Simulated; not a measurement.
## Ga3SbN2: competing structures

These are results of an electronic-structure code, DFT PBE, scalar-relativistic, plane waves, PAW, not measurements. Settings: cutoff 420 eV, Γ-centred meshes spaced at most about 0.3 Å⁻¹, and about 0.25 Å⁻¹ or finer for metals (2π included), Gaussian smearing. No spin polarisation.

Energies over the elements count from the elements' standard structures at the same level (N₂ as a molecule), with no fitted energy shifts.

All energies are static (0 K, no zero-point motion). The comparison covers the computed candidates alone. No dispersion correction is applied, so the spacing and binding between layers, chains or molecules are poorly described (P6/mmm at 28.0 Å³/atom, P6/mmm at 26.7 Å³/atom), and this can change margins and order among such cells. Spin–orbit coupling, which can matter for Sb, is left out. The zero gap of R-3m, P6/mmm at 26.7 Å³/atom may come from the functional, which often closes small gaps.

Invented guesses were relaxed alike, and ends that match in structure were merged. ΔE counts from the first row. Coordination counts N atoms around Ga and Sb (those within 1.25 times the shortest such distance or 1.15 times the sum of covalent radii, 1.27 where that leaves under three; the shortest distance is added where it exceeds 1.18 times the sum of covalent radii; a slash parts the counts of unlike sites). The ends were matched against large subsets of the Crystallography Open Database and the Materials Project, so a missing match doesn't prove that a structure is unreported.

```tsv
#	reached from	type and space group	atoms	Å³/atom	coordination	ΔE (meV/atom)	gap on mesh (eV)	in databases
1	Mg3HgAu2 type (P4/mmm)	P4/mmm (No. 123)	6	15.4	Ga 4/8 from 3.8 Å, Sb 2	0	0.00	no match
2	random cell	P6mm (No. 183)	6	16.1	Ga 2, Sb 12 from 3.7 Å	13	0.00	no match
3	DyB2Ru3 type (P6/mmm)	P6/mmm (No. 191)	6	14.5	Ga 4, Sb 6 from 3.4 Å	217	0.00	no match
4	Mg2SiNi3 type (R-3m)	R-3m (No. 166)	6	23.3	Ga 2, Sb 8 from 3.4 Å	325	0.00	no match
5	random cell	P6/mmm (No. 191)	6	28.0	Ga 4 from 3.0 Å, Sb 2	430	0.00	no match
6	random cell	P6/mmm (No. 191)	6	26.7	Ga 4 from 3.0 Å, Sb 2	900	0.00	no match
```

The lowest: Space group P4/mmm (No. 123), tetragonal, a = 2.917 Å, c = 10.879 Å. Around Ga on a site of symmetry 4mm lie 4 N at 2.14 Å and 1 Ga at 2.58 Å; around Ga on a site of symmetry 4/mmm lie 2 Ga at 2.58 Å and 4 Ga at 2.92 Å; Sb is surrounded by 2 N at 2.28 Å and 4 Sb at 2.92 Å; N has 4 Ga at 2.14 Å and 1 Sb at 2.28 Å. Its energy over the elements is +0.33 eV/atom. A positive value: parting into the elements would lower its energy. An observed structure of this formula, if there is one, may be missing.

```cif
data_structure
_symmetry_space_group_name_H-M 'P4/mmm'
_symmetry_Int_Tables_number 123
_cell_length_a 2.9169
_cell_length_b 2.9169
_cell_length_c 10.8792
_cell_angle_alpha 90.000
_cell_angle_beta 90.000
_cell_angle_gamma 90.000
_cell_volume 92.56
loop_
_atom_site_label
_atom_site_type_symbol
_atom_site_symmetry_multiplicity
_atom_site_Wyckoff_symbol
_atom_site_fract_x
_atom_site_fract_y
_atom_site_fract_z
_atom_site_occupancy
Ga1 Ga 2 h 0.50000 0.50000 0.26260 1
Ga2 Ga 1 d 0.50000 0.50000 0.50000 1
Sb1 Sb 1 a 0.00000 0.00000 0.00000 1
N1 N 2 g 0.00000 0.00000 0.20949 1
```

The second: Space group P6mm (No. 183), hexagonal, a = 5.916 Å, c = 3.188 Å. Ga is surrounded by 2 N at 1.96 Å, 2 N at 2.80 Å, 4 Ga at 2.96 Å and 2 Sb at 3.03 Å; Sb is surrounded by 6 Ga at 3.03 Å and 2 Sb at 3.19 Å; around N lie 3 Ga at 1.96 Å. The shortest distance is 2.14 Å (Ga–N) in the first and 1.96 Å (Ga–N) in the second. The first holds Sb–Sb nets (shortest 2.92 Å); in the second the shortest Sb–Sb distance is 3.19 Å, near bonding range too. Cells relaxed within their symmetry can be saddle points. Some candidate types were left out of the draw beforehand, so a known form may be missing.
